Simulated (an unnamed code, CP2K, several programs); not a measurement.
Energy against volume for Li3ClO (antiperovskite), at fixed shape and fractional coordinates, computed by several methods (PBE and r2SCAN, where shown, with plane waves in the unnamed code); the cell shown is that of r2SCAN. It is cubic, Pm-3m (No. 221); a = 3.849 Å in the conventional setting, 11.40 Å³ an atom. Cl has 12 Li at 2.72 Å; O has 6 Li at 1.92 Å; Li has 2 O at 1.92 Å and 4 Cl at 2.72 Å. Note: simulated data, non-magnetic, for a generated structure that need not be the stable one. Energies count from each curve's lowest point; fits are third-order Birch-Murnaghan.

```yaml
crystal:
  lattice:
    - [3.84900, 0.00000, 0.00000]
    - [0.00000, 3.84900, 0.00000]
    - [0.00000, 0.00000, 3.84900]
  atoms:
    - { symbol: Cl, position: [0.00000, 0.00000, 0.00000] }
    - { symbol: O, position: [0.50000, 0.50000, 0.50000] }
    - { symbol: Li, position: [0.50000, 0.50000, 0.00000] }
    - { symbol: Li, position: [0.50000, 0.00000, 0.50000] }
    - { symbol: Li, position: [0.00000, 0.50000, 0.50000] }
```

light PBE (260 eV, its own mesh), on the shape of the cell shown:

| V (Å³/atom) | E (meV/atom) |
| --- | --- |
| 10.492 | 22.75 |
| 10.948 | 6.06 |
| 11.404 | 1.53 |
| 11.861 | 0.00 |
| 12.317 | 4.63 |
| 12.773 | 16.17 |

The points scatter about a smooth fit, as a low cutoff and a light mesh can make them, so no fit is quoted.

**Question.** r2SCAN, on the shape of its own relaxed cell, gives
```csv
V (Å³/atom),E (meV/atom)
10.720,8.29
11.062,2.01
11.404,0.00
11.747,1.66
12.089,6.47
```
What equilibrium volume and bulk modulus follow?

**Answer.** V₀ = 11.41 Å³ an atom and B₀ = 57 GPa.

PBE/DZVP (CP2K), on the shape of the cell shown:
```
V (Å³/atom)  E (meV/atom)
     10.036         63.29
     10.720         22.38
     11.404          3.07
     12.089          0.00
     12.773          9.08
```
V₀ = 11.89 Å³ an atom and B₀ = 53 GPa.

PBE/SZV (CP2K), on the shape of the cell shown:
```
V (Å³/atom)  E (meV/atom)
     10.036        185.91
     10.720        103.18
     11.404         48.95
     12.089         16.29
     12.773          0.00
```
The lowest point is an end point, so the minimum isn't bracketed.

PBE, on the shape of its own relaxed cell:
```tsv
V (Å³/atom)	E (meV/atom)
11.028	7.77
11.380	1.86
11.732	0.00
12.084	1.60
12.436	6.19
```
V₀ = 11.74 Å³ an atom and B₀ = 52 GPa.

Wall time of the runs with 5 atoms in the input, where recorded: PBE single point in the unnamed code (11 runs), 0.37 to 0.83 s each; r2SCAN single point in the unnamed code (5 runs), 1.8 to 1.9 s each. They ran on 2 threads of Arm Neoverse V1. Each time covers all that its run computed. The hosts were shared, and the unnamed code was a development build.
